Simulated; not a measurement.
HfSi₂N₄ as a MoSi2N4-type monolayer, relaxed with r2SCAN. The sheet's in-plane cell has a = 3.028 Å, b = 3.028 Å (γ = 120.0°), and its outermost atoms lie 6.84 Å apart along the normal. Hf is surrounded by 6 N at 2.13 Å; N is surrounded by 1 Si at 1.74 Å and 3 Hf at 2.13 Å; Si is surrounded by 4 N at 1.74–1.81 Å; N is surrounded by 3 Si at 1.81 Å.

```xyz
7
Lattice="3.0277 0.0000 0.0000 -1.5139 2.6221 0.0000 0.0000 0.0000 37.8496" Properties=species:S:1:pos:R:3 pbc="T T F"
Hf    0.0000    0.0000   13.0000
N     0.0000    1.7481   14.2163
N     1.5139    0.8740   11.7837
Si    0.0000    1.7481   15.9564
Si    1.5139    0.8740   10.0436
N     1.5139    0.8740   16.4218
N     0.0000    1.7481    9.5782
```
Periodic in the plane only; c spans the vacuum.

4 runs of a plane-wave code on this cell differ in the functional (and in the settings that go with it). Levels are in eV from each run's valence top; v1 is the last filled band, c1 the first empty one.

Run A, mean stress 0.0 N/m (compression positive):

| point | v4 | v3 | v2 | v1 | c1 | c2 |
| --- | --- | --- | --- | --- | --- | --- |
| Γ | -2.42 | -1.35 | 0.00 | 0.00 | 3.53 | 4.40 |
| M | -2.60 | -1.52 | -0.61 | -0.59 | 1.51 | 4.06 |
| K | -3.39 | -1.54 | -1.07 | -1.07 | 5.30 | 5.30 |

Run B, mean stress -0.2 N/m (compression positive):

| point | v4 | v3 | v2 | v1 | c1 | c2 |
| --- | --- | --- | --- | --- | --- | --- |
| Γ | -2.60 | -1.42 | 0.00 | 0.00 | 4.37 | 5.31 |
| M | -2.75 | -1.67 | -0.70 | -0.63 | 2.16 | 4.73 |
| K | -3.65 | -1.68 | -1.20 | -1.20 | 6.14 | 6.18 |

Run C, mean stress -0.2 N/m (compression positive):

| point | v4 | v3 | v2 | v1 | c1 | c2 |
| --- | --- | --- | --- | --- | --- | --- |
| Γ | -2.64 | -1.43 | 0.00 | 0.00 | 5.11 | 6.06 |
| M | -2.78 | -1.70 | -0.71 | -0.64 | 2.88 | 5.47 |
| K | -3.70 | -1.70 | -1.23 | -1.23 | 6.89 | 6.93 |

Run D, mean stress +4.6 N/m (compression positive):

| point | v4 | v3 | v2 | v1 | c1 | c2 |
| --- | --- | --- | --- | --- | --- | --- |
| Γ | -2.40 | -1.34 | 0.00 | 0.00 | 3.00 | 3.96 |
| M | -2.52 | -1.52 | -0.61 | -0.56 | 1.11 | 3.45 |
| K | -3.36 | -1.52 | -1.05 | -1.05 | 4.81 | 4.84 |

Task: Match the runs to PBE, r2SCAN, HSE06, PBE0.

Result: A is r2SCAN, B is HSE06, C is PBE0, D is PBE. In order of the gap: PBE 1.11, r2SCAN 1.51, HSE06 2.16, PBE0 2.88 eV.

(Calculated; spin-unpolarised; the phase may be known or hypothetical.)

No spin-orbit coupling is included; it can move band edges with weight on the heavy atoms by tenths of an eV.

The stress of a hybrid is loosely converged in these runs.

The meshes of the hybrids are coarse, so their gaps aren't converged to the digits shown.

Wall times with 7 atoms in the input: PBE band structure, 6.8 s; r2SCAN single point, 12 s; PBE relaxation, 28 s; r2SCAN relaxation, 47 s; HSE06 single point, 99 s; PBE0 single point, 1.7 min. They ran on 4 threads of Arm Neoverse V2. Launch command: `dft run input.yaml --threads 4 --pin off --max-ram 5529MiB --backend cpu --events-out ev --progress --plain --runs-dir out`. This isn't a like-for-like benchmark. The hosts were shared with other jobs. The program was a development build.
